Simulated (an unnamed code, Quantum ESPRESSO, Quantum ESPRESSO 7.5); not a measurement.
# Complex bands of LiF, rock salt type, lattice constant set to 4.151 Å

Aim: how fast states decay in the gap of LiF, rock salt type, lattice constant set to 4.151 Å.

Method: plane-wave DFT, PBE, PseudoDojo norm-conserving pseudopotentials (cross-check by the unnamed code with PAW datasets), in Quantum ESPRESSO 7.5.

The structure was built from a prototype and need not be the compound's stable phase.

### 1. Set-up

The structure is cubic, space group Fm-3m (No. 225). The conventional cell has a = 4.151 Å, b = 4.151 Å, c = 4.151 Å, α = 90.00°, β = 90.00°, γ = 90.00°. Nearest to Li lie 6 F at 2.08 Å. Nearest to F lie 6 Li at 2.08 Å. Farther neighbours and most contacts between anions are not listed.

Coordinates:

```cif
data_structure
_symmetry_space_group_name_H-M 'P 1'
_symmetry_Int_Tables_number 1
_cell_length_a 2.9352
_cell_length_b 2.9352
_cell_length_c 4.1510
_cell_angle_alpha 90.000
_cell_angle_beta 90.000
_cell_angle_gamma 90.000
_cell_volume 35.76
loop_
_atom_site_label
_atom_site_type_symbol
_atom_site_fract_x
_atom_site_fract_y
_atom_site_fract_z
_atom_site_occupancy
Li1 Li 0.00000 0.00000 0.00000 1
F2 F 0.50000 0.50000 0.00000 1
Li3 Li 0.50000 0.50000 0.50000 1
F4 F 0.00000 0.00000 0.50000 1
```

### 2. SCF with pw.x

pwcond needs a cell whose third axis lies along the current and stands perpendicular to the other two.

The input, scf.in:

```
&control
  prefix = 'scf'
  outdir = './out'
  pseudo_dir = './pseudo'
  calculation = 'scf'
  tprnfor = .true.
/
&system
  ibrav = 0
  nat = 4
  ntyp = 2
  ecutwfc = 72
  ecutrho = 288
  occupations = 'fixed'
  nbnd = 14
/
&electrons
  conv_thr = 1e-09
  mixing_beta = 0.6
  electron_maxstep = 120
/
ATOMIC_SPECIES
  Li  6.9400  Li.dojo-sr-pbe-0.4.1-standard.upf
  F   18.9984  F.dojo-sr-pbe-0.4.1-standard.upf
CELL_PARAMETERS angstrom
  2.93520024870536 0.00000000000000 0.00000000000000
  0.00000000000000 2.93520024870536 0.00000000000000
  0.00000000000000 0.00000000000000 4.15100000000000
ATOMIC_POSITIONS crystal
  Li  0.000000000000 0.000000000000 0.000000000000
  F   0.500000000000 0.500000000000 0.000000000000
  Li  0.500000000000 0.500000000000 0.500000000000
  F   0.000000000000 0.000000000000 0.500000000000
K_POINTS automatic
  8 8 6 0 0 0
```

On the command line:

```bash
$ OMP_NUM_THREADS=1 mpirun -n 2 pw.x -nk 2 -in scf.in > scf.out
```

What it wrote:

```text
Program PWSCF v.7.5 starts
[citation notice left out]

     Parallel version (MPI & OpenMP), running on       2 processor cores
     Number of MPI processes:                 2
     Threads/MPI process:                     1

     MPI processes distributed on     1 nodes
[...]
Current dimensions of program PWSCF are:
     Max number of different atomic species (ntypx) = 10
     Max number of k-points (npk) =  40000
     Max angular momentum in pseudopotentials (lmaxx) =  4
     Found identity + ( -0.5000 -0.5000 -0.5000) symmetry
     This is a supercell, fractional translations are disabled
     Message from routine setup:
     using ibrav=0 with symmetry is DISCOURAGED, use correct ibrav instead

     K-points division:     npool     =       2
     Subspace diagonalization in iterative solution of the eigenvalue problem:
     a serial algorithm will be used

     G-vector sticks info
     --------------------
     sticks:   dense  smooth     PW     G-vecs:    dense   smooth      PW
     Sum         697     697    221                19763    19763    3379

     Using Slab Decomposition

     bravais-lattice index     =            0
     lattice parameter (alat)  =       5.5467  a.u.
     unit-cell volume          =     241.3375 (a.u.)^3
     number of atoms/cell      =            4
     number of atomic types    =            2
     number of electrons       =        20.00
     number of Kohn-Sham states=           14
     kinetic-energy cutoff     =      72.0000  Ry
     charge density cutoff     =     288.0000  Ry
     scf convergence threshold =      1.0E-09
     mixing beta               =       0.6000
     number of iterations used =            8  plain     mixing
     Exchange-correlation= PBE
                           (   1   4   3   4   0   0   0)

     celldm(1)=   5.546725  celldm(2)=   0.000000  celldm(3)=   0.000000
     celldm(4)=   0.000000  celldm(5)=   0.000000  celldm(6)=   0.000000

     crystal axes: (cart. coord. in units of alat)
               a(1) = (   1.000000   0.000000   0.000000 )
               a(2) = (   0.000000   1.000000   0.000000 )
               a(3) = (   0.000000   0.000000   1.414214 )

     reciprocal axes: (cart. coord. in units 2 pi/alat)
               b(1) = (  1.000000  0.000000  0.000000 )
               b(2) = (  0.000000  1.000000  0.000000 )
               b(3) = (  0.000000  0.000000  0.707107 )

     PseudoPot. # 1 for Li read from file:
     ./pseudo/Li.dojo-sr-pbe-0.4.1-standard.upf
     Pseudo is Norm-conserving, Zval =  3.0
     Generated using ONCVPSP code by D. R. Hamann
     Using radial grid of 1944 points,  4 beta functions with:
                l(1) =   0
                l(2) =   0
                l(3) =   1
                l(4) =   1

     PseudoPot. # 2 for F  read from file:
     ./pseudo/F.dojo-sr-pbe-0.4.1-standard.upf
     Pseudo is Norm-conserving + core correction, Zval =  7.0
     Generated using ONCVPSP code by D. R. Hamann
     Using radial grid of  832 points,  5 beta functions with:
                l(1) =   0
                l(2) =   0
                l(3) =   1
                l(4) =   1
                l(5) =   2

     atomic species   valence    mass     pseudopotential
     Li                3.00     6.94000     Li( 1.00)
     F                 7.00    18.99840     F ( 1.00)

     16 Sym. Ops., with inversion, found

   Cartesian axes

     site n.     atom                  positions (alat units)
         1        Li     tau(   1) = (   0.0000000   0.0000000   0.0000000  )
         2        F      tau(   2) = (   0.5000000   0.5000000   0.0000000  )
         3        Li     tau(   3) = (   0.5000000   0.5000000   0.7071068  )
         4        F      tau(   4) = (   0.0000000   0.0000000   0.7071068  )

     number of k points=    60
                       cart. coord. in units 2pi/alat
        k(    1) = (   0.0000000   0.0000000   0.0000000), wk =   0.0052083
        k(    2) = (   0.0000000   0.0000000   0.1178511), wk =   0.0104167
        k(    3) = (   0.0000000   0.0000000   0.2357023), wk =   0.0104167
        k(    4) = (   0.0000000   0.0000000  -0.3535534), wk =   0.0052083
        k(    5) = (   0.0000000   0.1250000   0.0000000), wk =   0.0208333
        k(    6) = (   0.0000000   0.1250000   0.1178511), wk =   0.0416667
        k(    7) = (   0.0000000   0.1250000   0.2357023), wk =   0.0416667
        k(    8) = (   0.0000000   0.1250000  -0.3535534), wk =   0.0208333
        k(    9) = (   0.0000000   0.2500000   0.0000000), wk =   0.0208333
        k(   10) = (   0.0000000   0.2500000   0.1178511), wk =   0.0416667
[...]
k(   60) = (  -0.5000000  -0.5000000  -0.3535534), wk =   0.0052083

     Dense  grid:    19763 G-vectors     FFT dimensions: (  30,  30,  45)

     Estimated max dynamical RAM per process >      33.81 MB

     Estimated total dynamical RAM >      62.79 MB

     Initial potential from superposition of free atoms

     starting charge      19.9909, renormalised to      20.0000
     Starting wfcs are   12 randomized atomic wfcs +    2 random wfcs

     total cpu time spent up to now is        1.3 secs

     per-process dynamical memory:    32.8 Mb

     Self-consistent Calculation

     iteration #  1     ecut=    72.00 Ry     beta= 0.60
     Davidson diagonalization with overlap
     ethr =  1.00E-02,  avg # of iterations =  3.5

     total cpu time spent up to now is        3.5 secs

     total energy              =    -127.87251816 Ry
     estimated scf accuracy    <       0.24830189 Ry

     iteration #  2     ecut=    72.00 Ry     beta= 0.60
[...]
total energy              =    -127.94566208 Ry
     estimated scf accuracy    <       0.07986982 Ry

     iteration #  3     ecut=    72.00 Ry     beta= 0.60
[...]
total energy              =    -127.96117747 Ry
     estimated scf accuracy    <       0.00199270 Ry

     iteration #  4     ecut=    72.00 Ry     beta= 0.60
[...]
total energy              =    -127.96136043 Ry
     estimated scf accuracy    <       0.00009945 Ry

     iteration #  5     ecut=    72.00 Ry     beta= 0.60
[...]
total energy              =    -127.96137604 Ry
     estimated scf accuracy    <       0.00000219 Ry

     iteration #  6     ecut=    72.00 Ry     beta= 0.60
[...]
total energy              =    -127.96137705 Ry
     estimated scf accuracy    <       0.00000059 Ry

     iteration #  7     ecut=    72.00 Ry     beta= 0.60
[...]
total energy              =    -127.96137708 Ry
     estimated scf accuracy    <       0.00000005 Ry

     iteration #  8     ecut=    72.00 Ry     beta= 0.60
[...]
End of self-consistent calculation

          k = 0.0000 0.0000 0.0000 (  2477 PWs)   bands (ev):

   -40.8420 -40.7921 -19.4407 -18.8686  -2.3920  -0.6375  -0.6375   0.2283
     0.2283   0.2283   8.5814  14.2295  16.3320  16.6453

          k = 0.0000 0.0000 0.1179 (  2505 PWs)   bands (ev):

   -40.8385 -40.7953 -19.4095 -18.9150  -2.2072  -0.5817  -0.5817   0.0603
     0.1686   0.1686   8.8657  13.5613  16.5711  17.1110

          k = 0.0000 0.0000 0.2357 (  2525 PWs)   bands (ev):

   -40.8290 -40.8041 -19.3196 -19.0352  -1.7094  -0.4268  -0.4268  -0.4020
     0.0063   0.0063   9.6679  12.2453  17.2871  17.9875

          k = 0.0000 0.0000-0.3536 (  2486 PWs)   bands (ev):

   -40.8166 -40.8161 -19.1850 -19.1847  -1.0463  -1.0460  -0.2117  -0.2117
    -0.2114  -0.2114  10.8574  10.8575  18.4753  18.4754

          k = 0.0000 0.1250 0.0000 (  2495 PWs)   bands (ev):

   -40.8380 -40.7920 -19.4062 -18.8750  -2.2748  -0.7955  -0.5753  -0.0169
     0.1587   0.2292   8.8889  14.2583  15.5252  16.9121

          k = 0.0000 0.1250 0.1179 (  2496 PWs)   bands (ev):

   -40.8348 -40.7949 -19.3773 -18.9182  -2.1174  -0.7195  -0.5224  -0.2488
     0.1743   0.2001   9.1231  13.5337  15.8349  17.2924

[...]
highest occupied, lowest unoccupied level (ev):     0.2292    8.5814

!    total energy              =    -127.96137709 Ry
     estimated scf accuracy    <          5.2E-10 Ry

     The total energy is the sum of the following terms:
     one-electron contribution =     -54.20683904 Ry
     hartree contribution      =      34.84771014 Ry
     xc contribution           =     -29.13240555 Ry
     ewald contribution        =     -79.46984264 Ry

     convergence has been achieved in   8 iterations

     Forces acting on atoms (cartesian axes, Ry/au):

     atom    1 type  1   force =     0.00000000    0.00000000    0.00000000
     atom    2 type  2   force =     0.00000000    0.00000000    0.00000000
     atom    3 type  1   force =     0.00000000    0.00000000    0.00000000
     atom    4 type  2   force =     0.00000000    0.00000000    0.00000000

     Total force =     0.000000     Total SCF correction =     0.000000

[...]
=------------------------------------------------------------------------------=
   JOB DONE.
=------------------------------------------------------------------------------=
```

Run time: 18 s. Hardware: 2 MPI ranks of Intel Xeon Platinum 8259CL at 2.50GHz (Skylake/Cascade Lake), shared host; peak memory 0.16 GiB.

Numbers from this step:

```
free energy                          : -1741.0032 eV
valence top, on the run's zero       : 0.2292 eV
conduction bottom, on the run's zero : 8.581 eV
gap by band count                    : 8.352 eV
```

The run needed 8 iterations to bring the estimated error under 1e-09 Ry.

(Continued in part 2 of 4.)

[Logs are printed without paths, hosts, clocks, repeated set-up lines and the standing remarks that a program may print on its own settings, such as how far it seeks lower states.]

[Hosts, paths, dates, database ids (printed as entryN), source tags and the programs' standing remarks are cut or masked in the printed files.]

[Maps of the electrostatic potential energy from the unnamed code leave out the sawtooth potential of an applied field or a dipole correction, so their vacuum need not be flat; planar profiles and work functions include it.]
